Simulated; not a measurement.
# ZrSe2: the band gap up the ladder of functionals

The task here is to estimate one member of a computed series from the others.

Code: an electronic-structure code. PAW datasets, plane waves. No spin polarisation and no zero-point or thermal motion.

### The structure to begin with

The cell was relaxed beforehand with r2SCAN+rVV10.

It is trigonal, P-3m1 (No. 164); a = 3.788 Å, c = 6.180 Å in the conventional setting, 25.60 Å³ an atom. Zr has 6 Se at 2.69 Å; Se has 3 Zr at 2.69 Å.

As a file:

```cif
data_structure
_symmetry_space_group_name_H-M 'P 1'
_symmetry_Int_Tables_number 1
_cell_length_a 3.7881
_cell_length_b 3.7881
_cell_length_c 6.1801
_cell_angle_alpha 90.000
_cell_angle_beta 90.000
_cell_angle_gamma 120.000
_cell_volume 76.80
loop_
_atom_site_label
_atom_site_type_symbol
_atom_site_fract_x
_atom_site_fract_y
_atom_site_fract_z
_atom_site_occupancy
Zr1 Zr 0.00000 0.00000 0.00000 1
Se1 Se 0.33333 0.66667 0.25381 1
Se2 Se 0.66667 0.33333 0.74619 1
```

The first run:

The input, input.yaml:

```yaml
crystal:
  lattice:
    - [3.7881123247, 0.0, 0.0]
    - [-1.8940561623, 3.2806015056, 0.0]
    - [0.0, 0.0, 6.1800627135]
  atoms:
    - { symbol: Zr, position: [0.0, 0.0, 0.0] }
    - { symbol: Se, position: [0.3333333333, 0.6666666667, 0.2538098215] }
    - { symbol: Se, position: [0.6666666667, 0.3333333333, 0.7461901785] }
kpoints:
  mp_grid: { grid: [12, 12, 4] }
  band_path:
    path:
      - [[0.0, 0.0, 0.0], [0.5, -5.789563656649e-17, 4.652063366429e-18], [0.3333333333333, 0.3333333333333, 3.101375577619e-18], [0.0, 0.0, 0.0], [-1.310920185065e-36, -2.413369780997e-36, 0.5], [0.5, -5.833613832249e-17, 0.5], [0.3333333333333, 0.3333333333333, 0.5], [-1.310920185065e-36, -2.413369780997e-36, 0.5]]
      - [[0.5, -5.833613832249e-17, 0.5], [0.5, -5.789563656649e-17, 4.652063366429e-18]]
      - [[0.3333333333333, 0.3333333333333, 0.5], [0.3333333333333, 0.3333333333333, 3.101375577619e-18]]
    npoints: 10
hamiltonian:
  xc: pbe
scf:
  occupations: { method: fermi_dirac, width: 0.02 }
  n_extra_bands: 4
output:
  forces: true
  stress: true
  eigenvalues: true
```

Launch:

```sh
$ dft run input.yaml --threads 2 --pin off --max-ram 2211MiB --backend cpu --events-out ev --progress --plain --runs-dir out
```

Steps of the session up to this table: PBE band path; r2SCAN at the same geometry; HSE06; PBE+SOC; One-shot GW from PBE; Single point with PBE0.

One table of the session follows, with a row left open; its other results are not shown here.

| level | gap (eV) |
| --- | --- |
| PBE | 0.31 |
| r2SCAN | 0.61 |
| HSE06 | 0.95 |
| PBE+SOC | ? |
| G0W0@PBE (229 empty bands) | 1.03 |
| PBE0 | 1.60 |

**Question.** Estimate the row for PBE+SOC.

The run gave: gap (eV): 0.17. In the column «gap (eV)» it is the lowest.

Meshes: PBE 12×12×4, r2SCAN 12×12×4, HSE06 6×6×4, PBE+SOC 12×12×4, PBE0 6×6×4

Limits of these values: Spin-orbit coupling changes the PBE gap by -0.14 eV, and the other levels here lack it unless marked. Warnings in the runs' records: stress scf threshold loose, stress exchange threshold loose.

Time and hardware: 6 timed runs behind this (inputs of 3 atoms) needed 2.7 s to 1.9 min of wall time each (median 42 s), on 2 threads (processor not recorded). Of these: PBE band structure, 2.7 s; r2SCAN single point, 4.7 s; HSE06 single point, 84 s; PBE0 single point, 1.9 min. Each time covers all that its run computed. The program was a development build.
